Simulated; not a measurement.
## ThS in the rocksalt structure

Method: PBE with spin–orbit coupling; two-component spinors; PAW, 420 eV, Γ-centred 10×10×10 mesh, 0.05 eV Gaussian smearing; PAW files: the program's generated set soft_2.

```yaml
crystal:
  lattice:
    - [0.00000, 2.85679, 2.85679]
    - [2.85679, 0.00000, 2.85679]
    - [2.85679, 2.85679, 0.00000]
  atoms:
    - { symbol: Th, position: [0.50000, 0.50000, 0.50000] }
    - { symbol: S, position: [0.00000, 0.00000, 0.00000] }
```

The start was a prototype's sites filled with these elements; the Crystallography Open Database holds the compound in this structure.

Cell and atoms are those of this level's equilibrium.

The cell has space group Fm-3m (read at 0.01 Å). In it the stress is -0.09, -0.09, -0.09, 0.00, 0.00, 0.00 GPa and the largest force component 0.000 eV/Å. Each change below starts from this cell, without further relaxation. Stress is in GPa, positive in compression, in the order xx, yy, zz, yz, xz, xy; energies are counted from the cell above and are free energies with the smearing's entropy, which match forces and stress in a metal.

**Question.** What happens when atom 2 (S) is moved by 0.05 Å along y?

**Answer.** The energy changes by 10.0 meV per cell, and the force on it along the shift is -0.399 eV/Å (−F/u = 7.99 eV/Å²). Stress: -0.08, 0.23, -0.08, 0.00, 0.00, 0.00.
```
atom  Fx (eV/Å)      Fy     Fz
 Th1      0.000   0.399  0.000
  S2      0.000  -0.399  0.000
```
In a harmonic crystal the energy would rise by −½F·u = ½ × 7.99 × 0.05² eV = 10.0 meV, which matches.

**Question.** A single strain component, atoms carried along, gave the stress 0.43, 0.43, 6.79, 0.00, 0.00, 0.00. Which component, and about how large?

**Answer.** An engineering strain of -2 % in zz; the energy changes by 18.7 meV per cell.

Timing: 3 timed runs behind this (inputs of 2 atoms) took 6 to 16 s of wall time each, on 4 threads of Arm Neoverse V2. Launch command: `dft run input.yaml --threads 4 --pin off --max-ram 8192MiB --backend cpu --events-out ev --progress --plain --runs-dir out`. The hosts were shared, so the times are rough. The program was a development build.
